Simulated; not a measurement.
A trial cell of Ge₄S, before relaxation:

```yaml
crystal:
  lattice:
    - [1.99000, 1.14893, 8.43333]
    - [-1.99000, 1.14893, 8.43333]
    - [0.00000, -2.29785, 8.43333]
  atoms:
    - { symbol: Ge, position: [0.91320, 0.91320, 0.91320] }
    - { symbol: Ge, position: [0.08680, 0.08680, 0.08680] }
    - { symbol: Ge, position: [0.45130, 0.45130, 0.45130] }
    - { symbol: Ge, position: [0.54870, 0.54870, 0.54870] }
    - { symbol: S, position: [0.00000, 0.00000, 0.00000] }
```

The calculation used DFT PBE, scalar-relativistic, plane waves, PAW. Cutoff 420 eV, Gaussian smearing, Γ-centred meshes. Cell and atoms relax first on a coarse mesh, the cell is then made exact in the group found at 0.06 to 0.08 Å, and last on a converged mesh; the steps can't lower the symmetry of their start. No spin polarisation.

A guess keeps its type if space group and coordination stay and the shape of the cell changes little (axis ratios within about 15 %, angles within 6°); the volume may change.

Question: Does it keep its structure type, or change into something else?

Answer: It keeps its type. The symmetry stays R-3m (No. 166). The volume per atom grows by 10.6 %, from 23.1 to 25.6 Å³. The shortest distance goes from 2.20 Å (Ge–S) to 2.23 Å (Ge–S). The ratio c/a of the conventional cell changes by a factor of 0.97. Counting neighbours within 15 % of an atom's shortest distance, the start has Ge 4, S 2 and the end Ge 4, S 2.

The last run used a 12×12×12 mesh for its 5-atom cell and Gaussian smearing of 0.10 eV. A structure relaxed within its symmetry needn't be a true minimum. Another cell of the same search, in Pmma, lies 133 meV/atom lower, so this cell isn't the stable form at this level.

Run times: 3 of the runs behind this (PBE cell relaxation; inputs of 5 to 10 atoms) took 13 s to 3.5 min of wall time each, on one thread of Intel Xeon 6975P-C (Granite Rapids). Launch command: `dft run input.yaml --threads 1 --pin off --max-ram 2560MiB --backend cpu --events-out ev --progress --plain --runs-dir out`. The hosts were shared, and the program was a development build.
